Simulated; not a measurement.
The calculation used an electronic-structure code, DFT PBE, scalar-relativistic, plane waves, PAW. Cutoff 420 eV, Γ-centred meshes of about 0.25 Å⁻¹ or finer for metals and 0.3 Å⁻¹ for insulators (2π included), Gaussian smearing. No spin polarisation.

These are static total energies at zero pressure.

Two relaxed structures of ZrB2:

1.

```yaml
crystal:
  lattice:
    - [1.57849, 0.91134, 7.77113]
    - [-1.57849, 0.91134, 7.77113]
    - [0.00000, -1.82269, 7.77113]
  atoms:
    - { symbol: Zr, position: [0.07568, 0.07568, 0.07568] }
    - { symbol: Zr, position: [0.92432, 0.92432, 0.92432] }
    - { symbol: B, position: [0.33418, 0.33418, 0.33418] }
    - { symbol: B, position: [0.66582, 0.66582, 0.66582] }
    - { symbol: B, position: [0.17675, 0.17675, 0.17675] }
    - { symbol: B, position: [0.82325, 0.82325, 0.82325] }
```

2.

```yaml
crystal:
  lattice:
    - [-1.66806, 1.66806, 5.53901]
    - [1.66806, -1.66806, 5.53901]
    - [1.66806, 1.66806, -5.53901]
  atoms:
    - { symbol: Zr, position: [0.75000, 0.25000, 0.50000] }
    - { symbol: Zr, position: [0.00000, 0.00000, 0.00000] }
    - { symbol: B, position: [0.33191, 0.83191, 0.50000] }
    - { symbol: B, position: [0.41809, 0.41809, 0.00000] }
    - { symbol: B, position: [0.58191, 0.58191, 0.00000] }
    - { symbol: B, position: [0.16809, 0.66809, 0.50000] }
```

Question: Which would you expect to be lower, and how large is the difference?

Answer: Cell 2 is lower, by 0.38 eV/atom. Cell 1 has space group R-3m (No. 166), 11.2 Å³/atom and no gap on its mesh; cell 2 has the ThSi2 type, space group I4_1/amd (No. 141), 10.3 Å³/atom and no gap. Counting B atoms around Zr (those within 1.25 times the shortest such distance or 1.15 times the sum of covalent radii, 1.27 where that leaves under three), cell 1 has Zr 10 and cell 2 has Zr 12. Cell 1 holds B–B nets (shortest 1.82 Å); cell 2 holds B–B bonds in all directions (shortest 1.81 Å). The denser one is the lower, and pressure would at first widen the difference. In cell 1, around Zr lie 1 B at 2.36 Å, 9 B at 2.52–2.62 Å and 6 Zr at 3.16 Å; around B on its first site lie 3 B at 1.82 Å and 6 Zr at 2.52–2.55 Å; B on its second site is surrounded by 3 B at 1.88 Å, 1 Zr at 2.36 Å and 3 Zr at 2.62 Å. In cell 2, around Zr lie 12 B at 2.50–2.53 Å; B has 3 B at 1.81–1.92 Å and 6 Zr at 2.50–2.53 Å. Both come from trial cells of a structure search, whose lowest cell (AlB2 type, P6/mmm, 10.3 Å³/atom) lies 58 meV/atom below the lower of the two. The part of the Crystallography Open Database at hand lists ZrB2 in space group No. 191, which no cell shown has.

The zero gap of I4_1/amd may come from the functional, which often closes small gaps, or the cell may be a true semimetal. Trial moments fell under 0.15 μB along the way in R-3m and I4_1/amd; another start might hold them. Cells relaxed within their symmetry can be saddle points. Some candidate types were left out of the draw beforehand, so a known form may be missing.

Wall time of the runs, where recorded: PBE single point (2 runs, 6 atoms), 13 to 20 s each; PBE cell relaxation (3 runs, 3 to 6 atoms), 12 s to 1.7 min each. They ran on one thread of Arm Neoverse V2. Launch command: `dft run input.yaml --threads 1 --pin off --max-ram 2560MiB --backend cpu --events-out ev --progress --plain --runs-dir out`. Each time covers all that its run computed. The hosts were shared, so the times are rough. The program was a development build.
